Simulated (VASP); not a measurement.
# AlAs (P6_3/mmc) in VASP: further runs, part 2 of 2

VASP 6.6.1.

## 4. Single point, r2SCAN

This run uses another cell than the first one, of 18.06 Å³/atom, 0.973 times its volume.

Contents of POSCAR:

```
AlAs
1.0
    3.7579709011      0.0000000000      0.0000000000
   -1.8789854506      3.2544982670      0.0000000000
    0.0000000000      0.0000000000      5.9068880473
Al As
2 2
Direct
    0.0000000000      0.0000000000      0.0000000000
    0.0000000000      0.0000000000      0.5000000000
    0.3333333333      0.6666666667      0.2500000000
    0.6666666667      0.3333333333      0.7500000000
```

Contents of INCAR.step1:

```
ALGO = Normal ; EDIFF = 1E-4
ENCUT = 520 ; GGA = PE
ISMEAR = -1 ; LASPH = True
LCHARG = False ; LREAL = False
LWAVE = True ; NBANDS = 16
NELM = 100 ; PREC = Accurate
SIGMA = 0.02
```

Contents of INCAR.step2:

```
ALGO = Normal ; EDIFF = 1E-7
ENCUT = 520 ; ISIF = 2
ISMEAR = -1 ; ISTART = 1
LASPH = True ; LCHARG = False
LMIXTAU = True ; LREAL = False
LWAVE = False ; METAGGA = R2SCAN
NBANDS = 16 ; NELM = 100
PREC = Accurate ; SIGMA = 0.02
```

Contents of KPOINTS:

```
k-points
0
Gamma
  12 12 4
```

Potentials or basis: VASP PAW PBE potentials, release 64 (Al, As).

On the command line:

```
$ cat potpaw_PBE.64/Al/POTCAR potpaw_PBE.64/As/POTCAR > POTCAR
$ cp INCAR.step1 INCAR
$ mpirun -np 1 vasp_std > vasp.out
$ cp INCAR.step2 INCAR
$ mpirun -np 1 vasp_std > vasp.out
```

OUTCAR:

```text
EDIFF = 1E-7
   ENCUT = 520
   ISIF = 2
   ISMEAR = -1
   ISTART = 1
   LASPH = True
   LREAL = False
   METAGGA = R2SCAN
   NELM = 100
   PREC = Accurate

 ion  position               nearest neighbor table
   1  0.000  0.000  0.000-   3 2.62   4 2.62   3 2.62   4 2.62   4 2.62   3 2.62   2 2.95   2 2.95

   2  0.000  0.000  0.500-   3 2.62   4 2.62   3 2.62   4 2.62   4 2.62   3 2.62   1 2.95   1 2.95

   3  0.333  0.667  0.250-   1 2.62   2 2.62   1 2.62   2 2.62   1 2.62   2 2.62
   4  0.667  0.333  0.750-   1 2.62   2 2.62   1 2.62   2 2.62   1 2.62   2 2.62

  LATTYP: Found a hexagonal cell.
 ALAT       =     3.7579709011
 C/A-ratio  =     1.5718291075

  Lattice vectors:

 A1 = (   3.7579709011,   0.0000000000,   0.0000000000)
 A2 = (  -1.8789854506,   3.2544982670,   0.0000000000)
 A3 = (   0.0000000000,   0.0000000000,   5.9068880473)

Analysis of symmetry for initial positions (statically):
=====================================================================
 Subroutine PRICEL returns:
 Original cell was already a primitive cell.

 Routine SETGRP: Setting up the symmetry group for a
 hexagonal supercell.

 Subroutine GETGRP returns: Found 24 space group operations
 (whereof 12 operations were pure point group operations)
 out of a pool of 24 trial point group operations.

The static configuration has the point symmetry D_3d.
 The point group associated with its full space group is D_6h.

Analysis of symmetry for dynamics (positions and initial velocities):
=====================================================================
 Subroutine PRICEL returns:
 Original cell was already a primitive cell.

 Routine SETGRP: Setting up the symmetry group for a
 hexagonal supercell.

 Subroutine GETGRP returns: Found 24 space group operations
 (whereof 12 operations were pure point group operations)
 out of a pool of 24 trial point group operations.

The dynamic configuration has the point symmetry D_3d.
 The point group associated with its full space group is D_6h.

 Subroutine INISYM returns: Found 24 space group operations
 (whereof 12 operations are pure point group operations),
 and found     1 'primitive' translations

----------------------------------------------------------------------------------------

                                     Primitive cell

  volume of cell :      72.2431

  direct lattice vectors                    reciprocal lattice vectors
     3.757970901  0.000000000  0.000000000     0.266101049  0.153633512  0.000000000
    -1.878985451  3.254498267  0.000000000     0.000000000  0.307267025  0.000000000
     0.000000000  0.000000000  5.906888047     0.000000000  0.000000000  0.169293881

  length of vectors
     3.757970901  3.757970901  5.906888047     0.307267025  0.307267025  0.169293881

  position of ions in fractional coordinates (direct lattice)
     0.000000000  0.000000000  0.000000000
     0.000000000  0.000000000  0.500000000
     0.333333333  0.666666667  0.250000000
     0.666666667  0.333333333  0.750000000

  ion indices of the primitive-cell ions
   primitive index   ion index
                 1           1
                 2           2
                 3           3
[... 28 lines left out ...]
 Following reciprocal coordinates:
            Coordinates               Weight
  0.000000  0.000000  0.000000      1.000000
  0.083333 -0.000000  0.000000      6.000000
  0.166667 -0.000000  0.000000      6.000000
  0.250000  0.000000  0.000000      6.000000
  0.333333  0.000000  0.000000      6.000000
  0.416667  0.000000  0.000000      6.000000
[... 16 lines left out ...]
  0.250000  0.000000  0.250000     12.000000
  0.333333  0.000000  0.250000     12.000000
 [... further k-points ...]
   k-points           NKPTS =     57   k-points in BZ     NKDIM =     57   number of bands    NBANDS=     16
   number of dos      NEDOS =    301   number of ions     NIONS =      4
   total plane-waves  NPLWV =  37632
   dimension x,y,z NGX =    28 NGY =   28 NGZ =   48
   dimension x,y,z NGXF=    56 NGYF=   56 NGZF=   96
   ions per type =               2   2
   NGX,Y,Z   is equivalent  to a cutoff of  12.39, 12.39, 13.51 a.u.
   NGXF,Y,Z  is equivalent  to a cutoff of  24.77, 24.77, 27.02 a.u.
 SYSTEM =  unknown system
   PREC   = accura    normal or accurate (medium, high low for compatibility)
   ISTART =      1    job   : 0-new  1-cont  2-samecut
   ICHARG =      0    charge: 1-file 2-atom 10-const
   ISPIN  =      1    spin polarized calculation?
   LNONCOLLINEAR =      F non collinear calculations
   LSORBIT =      F    spin-orbit coupling
   LASPH  =      T    aspherical Exc in radial PAW
   ENCUT  =  520.0 eV  38.22 Ry    6.18 a.u.   6.99  6.99 10.98*2*pi/ulx,y,z
   NELM   =    100;   NELMIN=  2; NELMDL=  0     # of ELM steps
   EDIFF  = 0.1E-06   stopping-criterion for ELM
   LREAL  =      F    real-space projection
   EDIFFG = 0.1E-05   stopping-criterion for IOM
   NSW    =      0    number of steps for IOM
   IBRION =     -1    ionic relax: 0-MD 1-quasi-New 2-CG
   NFREE  =      0    steps in history (QN), initial steepest desc. (CG)
   ISIF   =      2    stress and relaxation
   ISYM   =      2    0-nonsym 1-usesym 2-fastsym
   POTIM  = 0.5000    time-step for ionic-motion
   TEBEG  =    0.0;   TEEND  =   0.0 temperature during run
   PSTRESS=    0.0 pullay stress
   NELECT =      16.0000    total number of electrons
   NUPDOWN=      -1.0000    fix difference up-down
   EMIN   =  10.00;   EMAX   =-10.00  energy-range for DOS
   EFERMI =   0.00;   METHOD = LEGACY
   ISMEAR =    -1;   SIGMA  =   0.02  broadening in eV -4-tet -1-fermi 0-gaus
   EFERMI_NEDOS =   21; number of points for ismear=-14 and -15
   IALGO  =     38    algorithm
   IMIX   =      4    mixing-type and parameters
     AMIX     =   0.40;   BMIX     =  1.00
     AMIX_MAG =   1.60;   BMIX_MAG =  1.00
  volume/ion in A,a.u.               =      18.06       121.88
  Fermi-wavevector in a.u.,A,eV,Ry     =   0.990488  1.871752 13.348233  0.981067
  Thomas-Fermi vector in A             =   2.122162
   LORBIT       =      0    0 simple, 1 ext, 2 COOP (PROOUT), +10 PAW based schemes
   METAGGA = R2SCAN    functional components
   LHFCALC =     F    Hartree Fock is set to
   AEXX    =    0.0000 exact exchange contribution
   IVDW    =     0    specifies the selected vdW correction
   LEPSILON=     F    determine dielectric tensor
   LRPA    =     F    only Hartree local field effects (RPA)
 non-spin polarized calculation
  energy-cutoff  :      520.00
  volume of cell :       72.24
 maximum number of plane-waves:      1958
 NGX is ok and might be reduce to    28
   NGX = 13   NGY = 13   NGZ = 21

 number of electron      16.0000001 magnetization

 Free energy of the ion-electron system (eV)
  ---------------------------------------------------
  ext. energy  EPLUGINS =         0.00000000
  ---------------------------------------------------
  free energy    TOTEN  =       -44.13105536 eV

  energy without entropy =      -44.13001520  energy(sigma->0) =      -44.13053528

 E-fermi :   6.4888     XC(G=0): -10.7563

 val. band max:        6.4774156732   @ k =   0.4167   0.1667   0.0000
 cond. band min:       6.5219391849   @ k =   0.1667  -0.0000   0.0000
 fundamental gap:      0.0445235117
 Fermi energy:         6.4888371529

 k-point     1 :       0.0000    0.0000    0.0000
  band No.  band energies     occupation
      1      -7.5373      2.00000
      2      -4.9339      2.00000
      3      -0.9868      2.00000
      4       5.8341      2.00000
      5       5.8341      2.00000
      6       6.0421      2.00000
[... 433 lines left out ...]
      3       0.0818      2.00000
      4       1.2431      2.00000
      5       2.2104      2.00000
      6       3.9713      2.00000
[... 8 lines left out ...]
     15      14.8904      0.00000
     16      15.4788      0.00000

 [... further k-points ...]

------------------------ aborting loop because EDIFF is reached ----------------------------------------

  FORCE on cell =-STRESS in cart. coord.  units (eV):
  Direction    XX          YY          ZZ          XY          YZ          ZX
  --------------------------------------------------------------------------------------
  -------------------------------------------------------------------------------------
  Total       -0.0115213     -0.0115213     -0.0422721      0.0000000      0.0000000     -0.0000000
  in kB       -0.2555145     -0.2555145     -0.9374934      0.0000000      0.0000000     -0.0000000
  external PRESSURE =      -0.4828408 kB  Pullay stress =       0.0000000 kB

 VOLUME and BASIS-vectors are now :
 -----------------------------------------------------------------------------
  energy-cutoff  :      520.00
  volume of cell :       72.24
      direct lattice vectors                 reciprocal lattice vectors
     3.757970901  0.000000000  0.000000000     0.266101049  0.153633512  0.000000000
    -1.878985451  3.254498267  0.000000000     0.000000000  0.307267025  0.000000000
     0.000000000  0.000000000  5.906888047     0.000000000  0.000000000  0.169293881

 POSITION                                       TOTAL-FORCE (eV/Angst)
 -----------------------------------------------------------------------------------
      0.00000      0.00000      0.00000        -0.000000      0.000000      0.000000
      0.00000      0.00000      2.95344        -0.000000      0.000000      0.000000
     -0.00000      2.16967      1.47672         0.000000      0.000000     -0.000000
      1.87899      1.08483      4.43017        -0.000000     -0.000000     -0.000000
 -----------------------------------------------------------------------------------
    total drift:                                0.000000     -0.000000     -0.000000

  FREE ENERGIE OF THE ION-ELECTRON SYSTEM (eV)
  ---------------------------------------------------
  free  energy   TOTEN  =       -44.1310553564 eV

  energy  without entropy=      -44.1300151955  energy(sigma->0) =      -44.13053528
```

It took 2.7 min on 1 thread of Intel Xeon Platinum 8375C at 2.90GHz (Ice Lake), shared host; peak memory 0.23 GiB.

Results:

* Free energy: -44.1311 eV
* Pressure: 0.0 GPa
* Band gap on the k mesh: none (metal or under the smearing width)

Levels at points of the mesh, in eV from the Fermi level:
```
           k point  band 6  band 7  band 8  band 9  band 10  band 11
(0.00, 0.00, 0.00)   -0.45   -0.45    0.76    1.67     2.54     5.44
(0.50, 0.00, 0.00)   -3.55   -3.09   -0.49    1.36     2.04     3.15
(0.00, 0.00, 0.50)   -0.46   -0.46   -0.46    2.41     2.41     4.30
(0.50, 0.00, 0.50)   -2.16   -2.09   -2.09    1.39     1.39     3.30
```

Caveat: the PAW data sets were made with another functional, which shifts forces and pressure a little.

## 5. Summary

```tsv
task	level	cell	cutoff (eV)	gap on the mesh (eV)	pressure (GPa)
single point	PBE	P6_3/mmc, 18.56 Å³/atom	520	none	0.2
relaxation of cell and atoms	PBE	relaxed	600	none	0.0
single point	r2SCAN	P6_3/mmc, 18.06 Å³/atom	520	none	0.0
```

Alike in all rows: potentials or basis VASP PAW PBE potentials, release 64 (Al, As); no spin polarisation; k mesh 12 × 12 × 4; smearing fermi-dirac 0.02 eV.

Caveats: the volume moved by over 15 % at a fixed basis, so the end points are rough (some runs); the PAW data sets were made with another functional, which shifts forces and pressure a little (some runs).

Total energies depend on the potentials used, so only differences within one code and one set of settings carry meaning.
